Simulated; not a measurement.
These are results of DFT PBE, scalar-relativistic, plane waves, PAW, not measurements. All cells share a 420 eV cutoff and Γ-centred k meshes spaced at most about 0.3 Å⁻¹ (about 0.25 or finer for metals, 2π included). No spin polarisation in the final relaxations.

These are static total energies at zero pressure. All come from trial cells, and lower structures may exist.

Task: Order these relaxed structures of HfNb₂F by energy, lowest first, with the energy over the lowest of them.
1.

```cif
data_structure
_symmetry_space_group_name_H-M 'P6/mmm'
_symmetry_Int_Tables_number 191
_cell_length_a 4.6674
_cell_length_b 4.6674
_cell_length_c 4.0675
_cell_angle_alpha 90.000
_cell_angle_beta 90.000
_cell_angle_gamma 120.000
_cell_volume 76.74
loop_
_atom_site_label
_atom_site_type_symbol
_atom_site_symmetry_multiplicity
_atom_site_Wyckoff_symbol
_atom_site_fract_x
_atom_site_fract_y
_atom_site_fract_z
_atom_site_occupancy
Hf1 Hf 1 a 0.00000 0.00000 0.00000 1
Nb1 Nb 2 d 0.33333 0.66667 0.50000 1
F1 F 1 b 0.00000 0.00000 0.50000 1
```

2.

```cif
data_structure
_symmetry_space_group_name_H-M 'P4/mmm'
_symmetry_Int_Tables_number 123
_cell_length_a 2.8531
_cell_length_b 2.8531
_cell_length_c 8.9708
_cell_angle_alpha 90.000
_cell_angle_beta 90.000
_cell_angle_gamma 90.000
_cell_volume 73.02
loop_
_atom_site_label
_atom_site_type_symbol
_atom_site_symmetry_multiplicity
_atom_site_Wyckoff_symbol
_atom_site_fract_x
_atom_site_fract_y
_atom_site_fract_z
_atom_site_occupancy
Hf1 Hf 1 d 0.50000 0.50000 0.50000 1
Nb1 Nb 2 g 0.00000 0.00000 0.23477 1
F1 F 1 a 0.00000 0.00000 0.00000 1
```

3.

```cif
data_structure
_symmetry_space_group_name_H-M 'Cmmm'
_symmetry_Int_Tables_number 65
_cell_length_a 5.6724
_cell_length_b 8.0216
_cell_length_c 4.0554
_cell_angle_alpha 90.000
_cell_angle_beta 90.000
_cell_angle_gamma 90.000
_cell_volume 184.53
loop_
_atom_site_label
_atom_site_type_symbol
_atom_site_symmetry_multiplicity
_atom_site_Wyckoff_symbol
_atom_site_fract_x
_atom_site_fract_y
_atom_site_fract_z
_atom_site_occupancy
Hf1 Hf 2 c 0.50000 0.00000 0.50000 1
Nb1 Nb 4 j 0.50000 0.63782 0.50000 1
F1 F 2 b 0.50000 0.00000 0.00000 1
```

4.

```cif
data_structure
_symmetry_space_group_name_H-M 'R-3m:H'
_symmetry_Int_Tables_number 166
_cell_length_a 2.9241
_cell_length_b 2.9241
_cell_length_c 27.3171
_cell_angle_alpha 90.000
_cell_angle_beta 90.000
_cell_angle_gamma 120.000
_cell_volume 202.28
loop_
_atom_site_label
_atom_site_type_symbol
_atom_site_symmetry_multiplicity
_atom_site_Wyckoff_symbol
_atom_site_fract_x
_atom_site_fract_y
_atom_site_fract_z
_atom_site_occupancy
Hf1 Hf 3 b 0.66667 0.33333 0.83333 1
Nb1 Nb 6 c 0.33333 0.66667 0.92967 1
F1 F 3 a 0.00000 0.00000 0.00000 1
```

Result: 2 (0 meV/atom), 4 (194 meV/atom), 1 (693 meV/atom), 3 (711 meV/atom). Forms: 2 P4/mmm; 4 R-3m; 1 P6/mmm; 3 Cmmm. Counting Hf or Nb atoms around F (for each partner element, those within 1.25 times its shortest distance or 1.15 times the sum of covalent radii, where it is the nearest in units of that sum or under 1.3; a plus sign parts groups by distance over the sum of covalent radii): cell 2 has F 2; cell 4 has F 6; cell 1 has F 2+6; cell 3 has F 2.

These runs have no spin–orbit coupling, which can matter for Hf. In P4/mmm, R-3m, P6/mmm, Cmmm an odd number of electrons in the primitive cell allows no gap without spin; a larger cell or a magnetic state could open one. A magnetic state wasn't ruled out in cells without spin, among them P4/mmm, R-3m, P6/mmm, Cmmm. Cells relaxed within their symmetry can be saddle points. Some types were kept out of the candidates beforehand, so the set may lack a known form.

Cost: 4 of the runs behind this (PBE cell relaxation; inputs of 4 atoms) took 28 s to 3.6 min of wall time each, on one thread of AMD EPYC 9R45 (Zen 5). Launch command: `dft run input.yaml --threads 1 --pin off --max-ram 2560MiB --backend cpu --events-out ev --progress --plain --runs-dir out`. The hosts were shared, and the program was a development build.
